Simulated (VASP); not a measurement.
Crystal: TiSe.

```
Ti Se
1.0
     3.40340    0.00000    0.00000
     0.00000    3.40340    0.00000
     0.00000    0.00000    3.40340
Ti Se
1 1
Direct
  0.00000 0.00000 0.00000
  0.50000 0.50000 0.50000
```

The cell comes from a database or a generator and needn't be the stable form of this composition.

Base run:

- Program: VASP 6.6.1
- Functional: PBE
- Potentials or basis: VASP PAW PBE potentials, release 64 (Ti_sv, Se)
- Cutoff: 520 eV
- k mesh: 6 × 6 × 6
- Occupations: gaussian, width 0.05 eV
- Spin: collinear spin, random start
- Starting moments: [0.13, 0.0] μB
- Hubbard terms: Ti d U = 3 eV

Its results: band gap on the k mesh none (metal or under the smearing width); pressure -11.3 GPa; net moment 0.11 μB per cell.

Q: The run is repeated on the same cell with these changes: hubbard terms from Ti d U = 3 eV to none; moments at the start from [0.13, 0.0] to [-0.75, 0.0]. What comes out?

A: Band gap on the k mesh none (metal or under the smearing width); pressure -14.0 GPa; net moment 0.00 μB per cell.

Wall time of the runs with 2 atoms in the input: PBE single point, 68 s; PBE+U single point, 72 s. They ran on one MPI rank of AMD EPYC 9R45 (Zen 5). Launch command: `mpirun -np 1 vasp_std > vasp.out`. Each time covers all that its run computed. The hosts were shared with other jobs, which can slow a run.
